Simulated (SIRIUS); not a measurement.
Crystal: TePt.

```
CELL_PARAMETERS angstrom
3.55919 0.00000 0.00000
0.00000 3.55919 0.00000
0.00000 0.00000 3.55919
ATOMIC_POSITIONS crystal
Pt 0.00000 0.00000 0.00000
Te 0.50000 0.50000 0.50000
```

Measurements of this composition are mostly on another form, of space group No. 166.

Base run:

| Quantity | Value |
| --- | --- |
| Program | SIRIUS 7.10.0 |
| Functional | AM05 |
| Potentials or basis | PseudoDojo 0.4.1 PBE standard (scalar relativistic) |
| Cutoff | 1152 eV |
| Density cutoff | 4606 eV |
| k mesh | 7 × 7 × 7 |
| Occupations | fermi-dirac, width 0.05 eV |
| Spin | no spin polarisation |

Its results: band gap on the k mesh none (metal or under the smearing width); pressure -14.8 GPa.

Question: After a change of settings the same cell gave: band gap on the k mesh none (metal or under the smearing width); pressure -16.3 GPa. Which change was it?
A. functional from AM05 to BLYP; libxc names from ["XC_GGA_X_AM05", "XC_GGA_C_AM05"] to ["XC_GGA_X_B88", "XC_GGA_C_LYP"]
B. functional from AM05 to PBE; libxc names from ["XC_GGA_X_AM05", "XC_GGA_C_AM05"] to ["XC_GGA_X_PBE", "XC_GGA_C_PBE"]
C. functional from AM05 to PW91; libxc names from ["XC_GGA_X_AM05", "XC_GGA_C_AM05"] to ["XC_GGA_X_PW91", "XC_GGA_C_PW91"]
D. functional from AM05 to LDA; libxc names from ["XC_GGA_X_AM05", "XC_GGA_C_AM05"] to ["XC_LDA_X", "XC_LDA_C_PW"]

Answer: D.

Caveats: the potentials were made for another functional, which shifts forces and pressure.

Cost: 11 timed runs behind this (inputs of 2 atoms) took 52 to 58 s of wall time each (median 55 s), on one thread of Arm Neoverse V2. For example: BLYP single point, 54 s; LDA single point, 54 s; PBE single point, 54 s; PW91 single point, 55 s; AM05 single point, 57 s. The times give a sense of scale, and aren't a controlled comparison. The hosts were shared, so the times are rough.
